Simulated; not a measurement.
## InB: from a trial structure to a relaxed crystal

Level of theory: DFT r2SCAN, scalar-relativistic, plane waves, PAW. Cutoff 500 eV, Γ-centred k mesh, Gaussian smearing, no spin polarisation in the final step.

The start puts InB on the FeB structure type (Pnma, No. 62), with In in place of Fe, at a guessed volume.

```yaml
crystal:
  lattice:
    - [6.87531, 0.00000, 0.00000]
    - [0.00000, 3.68602, 0.00000]
    - [0.00000, 0.00000, 5.07109]
  atoms:
    - { symbol: In, position: [0.18000, 0.25000, 0.12500] }
    - { symbol: In, position: [0.82000, 0.75000, 0.87500] }
    - { symbol: In, position: [0.32000, 0.75000, 0.62500] }
    - { symbol: In, position: [0.68000, 0.25000, 0.37500] }
    - { symbol: B, position: [0.03600, 0.25000, 0.61000] }
    - { symbol: B, position: [0.96400, 0.75000, 0.39000] }
    - { symbol: B, position: [0.46400, 0.75000, 0.11000] }
    - { symbol: B, position: [0.53600, 0.25000, 0.89000] }
```

Cell and atoms relax at zero pressure; the relaxation can't lower the symmetry of the start. After a coarse first stage the cell is made exact in the group found at 0.06 Å.

Energies over the elements count from the elements' standard structures at the same level, with no empirical corrections.

Describe the relaxed structure.

It keeps Pnma (No. 62), but not the shape of the type it started on. Conventional cell: a = 6.982 Å, b = 3.141 Å, c = 6.230 Å. In has 2 B at 2.43–2.47 Å; B is coordinated by 2 B at 1.65 Å.

```xyz
8
Lattice="6.9818 0.0000 0.0000 0.0000 3.1413 0.0000 0.0000 0.0000 6.2298" Properties=species:S:1:pos:R:3 pbc="T T T"
In    0.9881    0.7853    0.9303
In    5.9937    2.3560    5.2995
In    2.5028    2.3560    4.0452
In    4.4790    0.7853    2.1846
B     6.7409    0.7853    3.0719
B     0.2409    2.3560    3.1578
B     3.7319    2.3560    6.1868
B     3.2500    0.7853    0.0429
```

What are its volume, energy, density and gap?

The volume per atom is 17.08 Å³ and the density is 6.11 g/cm³. The energy over the elements is 0.36 eV/atom. The gap on the 6×12×6 mesh is 0 eV (a metal).

The final run used a 6×12×6 mesh on its 8-atom cell and 0.10 eV smearing. The k mesh leaves about 4 meV/atom of noise in metals. A structure relaxed within its symmetry needn't be a true minimum. The steps took of the order of 18 core-minutes in all.